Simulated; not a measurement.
Structure relaxation of Cd₂P₃Cl

Computed with DFT PBE, scalar-relativistic, plane waves, PAW. Cutoff 420 eV, Γ-centred k mesh, Gaussian smearing, no spin polarisation in the final step.

The start puts Cd₂P₃Cl on the sites of a reported ScCo3B2 cell (P6/mmm, No. 191), with Cl in place of Sc, Cd in place of B, P in place of Co, at a guessed volume.

```xyz
6
Lattice="6.3469 0.0000 0.0000 -3.1735 5.4966 0.0000 0.0000 0.0000 3.8647" Properties=species:S:1:pos:R:3 pbc="T T T"
Cd    0.0000    3.6644    0.0000
Cd    3.1735    1.8322    0.0000
P     3.1735    0.0000    1.9324
P     1.5867    2.7483    1.9324
P    -1.5867    2.7483    1.9324
Cl    0.0000    0.0000    0.0000
```

Cell and atoms relax at zero pressure; the relaxation can't lower the symmetry of the start.

The zero of energy is the elements' standard structures at the same level (Cl₂ as a molecule); no fitted shifts are applied.

Q: Which crystal results?

A: It keeps P6/mmm (No. 191), but not the shape of the type it started on. Conventional cell: a = 5.146 Å, c = 5.113 Å. Cd has 6 P at 2.96 Å, 3 Cd at 2.97 Å and 3 Cl at 2.97 Å; P has 4 P at 2.57 Å and 4 Cd at 2.96 Å; around Cl lie 6 Cd at 2.97 Å.

Space group P6/mmm (No. 191). a = 5.146 Å, b = 5.146 Å, c = 5.113 Å, α = 90.00°, β = 90.00°, γ = 120.00°
```
atom site symmetry x y z
  Cd    2c      -6m2  0.3333  0.6667  0.0000
   P    3g mmm  0.5000  0.0000  0.5000
  Cl    1a     6/mmm  0.0000  0.0000  0.0000
```

Q: What are its volume, energy, density and gap?

A: The volume per atom is 19.54 Å³ and the density is 5.00 g/cm³. The energy over the elements is 0.20 eV/atom and the gap on the 12×12×8 mesh is 0 eV (a metal).

The final run used a 12×12×8 mesh on its 6-atom cell and 0.10 eV smearing. The k mesh leaves about 4 meV/atom of noise in metals. A structure relaxed within its symmetry needn't be a true minimum. The steps took of the order of 4 core-minutes in all.